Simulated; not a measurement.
# A series in temperature on ZnS

Harmonic vibrational free energy, entropy and heat capacity at constant volume, per atom, from the force constants of a q mesh, imaginary modes left out; plane waves with PAW datasets, Gamma-centred k mesh. The results are calculated, by an electronic-structure code.

Structure of every row (space group P4_2/mnm, No. 136):
```
CELL_PARAMETERS angstrom
6.63030 0.00000 0.00000
0.00000 6.63030 0.00000
0.00000 0.00000 3.86150
ATOMIC_POSITIONS crystal
Zn 0.67517 0.67517 0.00000
Zn 0.17517 0.82483 0.50000
Zn 0.82483 0.17517 0.50000
Zn 0.32483 0.32483 0.00000
S 0.81429 0.81429 0.50000
S 0.18571 0.18571 0.50000
S 0.68571 0.31429 0.00000
S 0.31429 0.68571 0.00000
```

Settings of every row: functional PBE; dispersion none; spin none; wave cutoff 420 eV; k mesh 4x4x8; occupations fixed; smearing width 0 eV; pressure 0 GPa; phonon method linear response; q mesh 1x1x2.

Limits: coarse q mesh; field response not converged on the k mesh; phonon interpolation lacks quadrupole term; the cell comes from a prototype or a list of computed structures and needn't be the stable phase.

```
row  temperature (K)  phonon entropy (kB/atom)  phonon heat capacity (kB/atom)  phonon free energy (meV/atom)
  1              200                     2.716                           2.477                           15.1
  2              300                     3.779                           2.742                          -13.1
  3              400                     4.585                           2.849                          -49.3
  4              500                     5.227                           2.902                          -91.6
  5              600                     5.759                           2.931                           -139
  6              700                         ?                               ?                              ?
  7              800                     6.607                           2.961                         -245.9
  8              900                     6.956                           2.969                         -304.4
  9             1000                     7.269                           2.975                         -365.7
```

Question: what phonon entropy and phonon heat capacity should row 6 give?

Worked fit of phonon entropy. Entropy rises as the heat capacity times the change of ln T, so take t = ln(T / 300 K). The shown rows have t = -0.4055, 0, 0.2877, 0.5108, 0.6931, 0.9808, 1.0986, 1.204. Least squares give phonon entropy = 3.7929 + 2.72919 × t + 0.13674 × t² kB/atom; a straight line predicts inner rows, each left out in turn, worse (root mean square 0.034 against 0.01 kB/atom). The rows lie off it by 0.007, -0.014, -0.004, 0.004, 0.009, 0.006, 0.000, -0.008 (root mean square 0.0076 kB/atom), a smooth pattern that one more power would take up: the form is only approximate. The slope at t = 0, 2.73 kB/atom, estimates the heat capacity at 300 K. The withheld row has t = 0.8473, so the fit gives 3.7929 + 2.72919 × (0.8473) + 0.13674 × (0.8473)² = 6.204 kB/atom.

The calculation gave 6.212 kB/atom. The fit lies 0.008 kB/atom (0.18 % of the column's range) below it; its largest miss of a shown row is 0.014 kB/atom.

Worked fit of phonon heat capacity. At high temperature a harmonic heat capacity falls short of its limit by a term in 1/T², so take t = (100 K / T)². The shown rows have t = 0.25, 0.11111, 0.0625, 0.04, 0.02778, 0.01562, 0.01235, 0.01. Least squares give phonon heat capacity = 2.9997 − 2.5081 × t + 1.67 × t² kB/atom; a straight line predicts inner rows, each left out in turn, worse (root mean square 0.0097 against 0.00052 kB/atom). All shown rows lie on it to the printed digit. The constant, 2.9997 kB/atom, is to be held against the harmonic limit of 3 k_B an atom. The withheld row has t = 0.02041, so the fit gives 2.9997 − 2.5081 × (0.02041) + 1.67 × (0.02041)² = 2.949 kB/atom.

The calculation gave 2.949 kB/atom. The fit meets it to the printed digit.

The other values of row 6: phonon free energy -190.7 meV/atom.

Time and hardware: the PBE phonon run behind this took 3.4 min (wall time) on 4 threads of Intel Xeon Platinum 8259CL (Skylake/Cascade Lake), with a peak memory of 2.5 GiB. Command: `dft run input.yaml --threads 4 --pin off --max-ram 8192MiB --backend cpu --events-out ev --progress --plain --runs-dir out`. The host was shared, so the time is rough. The program was a development build.
